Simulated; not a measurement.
Method: DFT PBE, scalar-relativistic, plane waves, PAW. Settings: cutoff 420 eV, Γ-centred meshes spaced at most about 0.3 Å⁻¹, and about 0.25 Å⁻¹ or finer for metals (2π included), Gaussian smearing. No spin polarisation.

Temperature and zero-point effects are left out.

Compare these two cells of Cs₂Ge₃, each relaxed at this level.

A. Space group P4mm (No. 99), tetragonal, a = 4.308 Å, c = 11.739 Å. Cs on its first site is surrounded by 4 Ge at 3.63 Å, 4 Cs at 4.31 Å and 1 Ge at 4.54 Å; around Cs on its second site lie 4 Ge at 3.60 Å, 4 Ge at 4.13 Å and 4 Cs at 4.31 Å; Ge on a site of symmetry 2mm has 2 Ge at 2.69 Å, 4 Ge at 3.05 Å, 2 Cs at 3.63 Å and 2 Cs at 4.13 Å; Ge on a site of symmetry 4mm is surrounded by 4 Ge at 2.69 Å, 4 Cs at 3.60 Å, 4 Ge at 4.31 Å and 1 Cs at 4.54 Å.

B. Space group P-6m2 (No. 187), hexagonal, a = 5.685 Å, c = 7.942 Å. Around Cs on its first site lie 3 Ge at 3.28 Å, 6 Ge at 3.49 Å and 2 Cs at 3.97 Å; Cs on its second site has 2 Cs at 3.97 Å, 6 Ge at 4.30 Å and 6 Ge at 5.15 Å; Ge on a site of symmetry 3m is surrounded by 1 Ge at 2.40 Å, 3 Ge at 3.49 Å, 3 Cs at 3.49 Å and 3 Cs at 4.30 Å; around Ge on a site of symmetry -6m2 lie 3 Cs at 3.28 Å and 6 Ge at 3.49 Å.

Task: Which form is favoured at zero pressure, and by what margin per atom?

Result: A is lower, by 0.36 eV/atom. A has space group P4mm (No. 99), 43.6 Å³/atom and no gap on its mesh; B has space group P-6m2 (No. 187), 44.5 Å³/atom and no gap. Counting Ge atoms around Cs (those within 1.25 times the shortest such distance or 1.15 times the sum of covalent radii; a plus sign parts nearer from farther groups; the shortest distance is added where it is long for a bond; a slash parts the counts of unlike sites), A has Cs 4+1/4+4 and B has Cs 9/6+6 from 4.3 Å. B holds Ge–Ge pairs (shortest 2.40 Å); in A the shortest Ge–Ge distance is 2.69 Å, near bonding range too. Both come from invented guesses. The lowest form computed isn't among them: it has space group Immm (No. 71), 39.2 Å³/atom and lies 7 meV/atom below the best shown.

Cells relaxed within their symmetry can be saddle points. Some candidate types were left out of the draw beforehand, so a known form may be missing.
